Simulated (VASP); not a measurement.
The system is GePd.

```
Ge Pd
1.0
     3.17167    0.00000    0.00000
     0.00000    3.17167    0.00000
     0.00000    0.00000    3.17167
Ge Pd
1 1
Direct
  0.00000 0.00000 0.00000
  0.50000 0.50000 0.50000
```

The cell was built by a generator and needn't be a form met in nature.

Base run:

- Program: VASP 6.6.1
- Functional: PBE
- Potentials or basis: VASP PAW PBE potentials, release 64 (Ge_d, Pd)
- Cutoff: 520 eV
- k mesh: 8 × 8 × 8
- Occupations: fermi-dirac, width 0.05 eV
- Spin: no spin polarisation
- Hubbard terms: Pd d U = 3 eV

Its results: band gap on the k mesh none (metal or under the smearing width); pressure -2.5 GPa.

Question: After a change of settings the same cell gave: band gap on the k mesh none (metal or under the smearing width); pressure -5.5 GPa. Which change was it?
A. hubbard terms from Pd d U = 3 eV to none
B. hubbard terms from Pd d U = 3 eV to Pd d U = 5 eV
C. hubbard terms from Pd d U = 3 eV to Pd d U = 6 eV

Answer: C.

Caveats: U without spin polarisation on a metal has little footing; the U is typed as a test and isn't derived for this compound.

Not every run made on this cell is shown here.

Wall times with 2 atoms in the input: PBE+U single point (6 runs), 6.5 to 7.1 s each; PBE single point, 6.9 s. They ran on one MPI rank of Intel Xeon Platinum 8488C (Sapphire Rapids). Launch command: `mpirun -np 1 vasp_std > vasp.out`. The times give a sense of scale, and aren't a controlled comparison. The hosts were shared, so the times are rough.
